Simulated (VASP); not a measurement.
**VASP inputs for InP (strained wurtzite)**

INCAR

```
PREC = Accurate
ISMEAR = -1
LCHARG = .FALSE.
LWAVE = .FALSE.
ISIF = 2
GGA = PE
NELM = 120
NSW = 0
LREAL = .FALSE.
ENCUT = 520
LASPH = .TRUE.
SIGMA = 0.02
IBRION = -1
NBANDS = 26
EDIFF = 1E-7
```

KPOINTS

```
KPOINTS created by Atomic Simulation Environment
0
Gamma
12 12 4
0 0 0
```

KPOINTS_OPT

```
special points
6
Reciprocal
0.0000000000 0.0000000000 0.0000000000 1
0.5000000000 0.0000000000 0.0000000000 1
0.3333333333 0.3333333333 0.0000000000 1
0.0000000000 0.0000000000 0.5000000000 1
0.5000000000 0.0000000000 0.5000000000 1
0.3333333333 0.3333333333 0.5000000000 1
```

POSCAR

```
In P
 1.0000000000000000
     4.1702585896824109    0.0000000000288674    0.0000000000000000
    -2.0851292948662055    3.6115498790007994    0.0000000000000000
     0.0000000000000000    0.0000000000000000    6.5710845081000002
 In  P
   2   2
Cartesian
 -0.0000000000166669  2.4076999193434889 -0.0239274581036131
  2.0851292948328721  1.2038499596861783  3.2616147959463873
 -0.0000000000166669  2.4076999193434889  2.4880841486411129
  2.0851292948328721  1.2038499596861783  5.7736264026911144
```

VASP ran with the recommended PBE PAW datasets (36 valence electrons in the cell).

**Question.** What does this run give?

**Answer.** gap between bands v and c 0.81 eV; least direct gap 0.81 eV; pressure 4.6 GPa; largest force 0.02 eV/Å.

Band v is the last that the valence electrons fill when counted band by band, and c is the next. Levels in eV from the top of v:

| point | v−1 | v | c | c+1 |
| --- | --- | --- | --- | --- |
| Γ | -0.12 | 0.00 | 0.81 | 0.86 |
| M | -2.01 | -1.12 | 1.57 | 2.62 |
| K | -2.66 | -2.39 | 2.67 | 4.35 |
| A | -0.76 | -0.76 | 1.57 | 1.57 |
| L | -1.73 | -1.73 | 1.82 | 1.82 |
| H | -1.37 | -1.37 | 2.74 | 2.74 |

The PBE single point behind this (4 atoms in its input) took 2.4 min of wall time on one MPI rank of Intel Xeon Platinum 8488C. The command was `mpirun -np 1 vasp_std`. The host was shared, so the time is rough.
